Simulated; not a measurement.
All numbers below come from an electronic-structure code, DFT PBE, scalar-relativistic, plane waves, PAW. All cells share a 420 eV cutoff and Γ-centred k meshes spaced about 0.3 Å⁻¹ or finer (0.25 for metals, 2π included). No spin polarisation.

These are static total energies at zero pressure.

Compare these two cells of Ta₄H₃, each relaxed at this level.

1.

```
CELL_PARAMETERS angstrom
-3.42777 3.42777 3.42777
3.42777 -3.42777 3.42777
3.42777 3.42777 -3.42777
ATOMIC_POSITIONS crystal
Ta 0.00247 0.00247 0.00247
Ta 0.50000 0.00000 0.99753
Ta 0.99753 0.50000 0.00000
Ta 0.00000 0.99753 0.50000
Ta 0.00000 0.49753 0.50000
Ta 0.50000 0.00000 0.49753
Ta 0.49753 0.50000 0.00000
Ta 0.50247 0.50247 0.50247
H 0.12500 0.75000 0.87500
H 0.75000 0.87500 0.12500
H 0.87500 0.12500 0.75000
H 0.62500 0.37500 0.25000
H 0.25000 0.62500 0.37500
H 0.37500 0.25000 0.62500
```

2.

```
CELL_PARAMETERS angstrom
3.48161 0.00000 0.00000
0.00000 4.78792 0.00000
0.00000 0.00000 4.83573
ATOMIC_POSITIONS crystal
Ta 0.24671 0.24494 0.75589
Ta 0.75329 0.24494 0.24410
Ta 0.24671 0.75506 0.24410
Ta 0.75329 0.75506 0.75589
H 0.50000 0.50000 0.50000
H 0.50000 0.50000 0.00000
H 0.00000 0.00000 0.50000
```

Problem. Which form is favoured at zero pressure, and by what margin per atom?

Solution. Cell 2 is lower, by 19 meV/atom. Cell 1 has space group I-43d (No. 220), 11.5 Å³/atom and no gap on its mesh; cell 2 has space group P222 (No. 16), 11.5 Å³/atom and no gap. In cell 1, Ta has 3 H at 1.92 Å and 8 Ta at 2.97 Å; around H lie 4 Ta at 1.92 Å. In cell 2, around Ta lie 3 H at 1.91–1.95 Å and 8 Ta at 2.91–3.04 Å; H on its first site is surrounded by 4 Ta at 1.95 Å and 2 H at 2.42 Å; around H on its second site lie 4 Ta at 1.91 Å and 2 H at 2.42 Å; 1 more site not described. Both come from trial cells of a structure search.

The k mesh leaves some 4 meV/atom of noise in the energy of each metallic cell. These runs have no spin–orbit coupling, which can matter for Ta. With hydrogen, zero-point motion can shift such differences by 10 meV/atom or more. With atoms moved at random, cell 1 and cell 2 came back.

Wall time of the runs, where recorded: PBE cell relaxation (2 runs, 7 to 14 atoms), 52 to 95 s each on one thread; PBE phonon run, 13 min on 3 threads. They ran on Intel Xeon Platinum 8488C (Sapphire Rapids). Launch command of the longest: `dft run input.yaml --threads 3 --pin off --max-ram 7680MiB --backend cpu --events-out ev --progress --plain --runs-dir out`. This isn't a like-for-like benchmark. The hosts were shared, so the times are rough. The program was a development build.
